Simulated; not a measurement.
Input and command of a plane-wave DFT calculation:

```yaml
crystal:
  lattice:
    - [4.2841105803, 0.0, 0.0]
    - [0.0, 4.2841105803, 0.0]
    - [0.0, 0.0, 4.2841105803]
  atoms:
    - { symbol: Ga, position: [0.0, 0.0, 0.0] }
    - { symbol: Si, position: [0.5, 0.0, 0.0] }
    - { symbol: Si, position: [0.0, 0.5, 0.0] }
    - { symbol: Si, position: [0.0, 0.0, 0.5] }
basis:
  ecutwfc: 420
kpoints:
  mp_grid: { grid: [4, 4, 4] }
hamiltonian:
  xc: pbe
scf:
  occupations: { method: gaussian, width: 0.1 }
  lower_state_search: "off"
output:
  forces: true
  stress: true
  eigenvalues: true
relax:
  adjacent_minimum: "off"
  f_tol: 0.04
  max_steps: 70
  cell: { stress_tol: 0.4 }
```

```bash
dft run input.yaml --threads 1 --pin off --max-ram 2560MiB --backend cpu --events-out ev --progress --plain --runs-dir out
```

Processor: Arm Neoverse V1, 1 thread, on a host shared with other jobs.

Q: Estimate time, memory and problem size.

A: About 13 s on 1 thread of Arm Neoverse V1 (shared host), peak memory 0.35 GiB. It solves 17 bands at 10 k points (the mesh reduced by the symmetry that the task leaves, which can be less than the crystal's) with about 2301 plane waves (on the last cell), in 50 SCF iterations over 8 ionic steps.
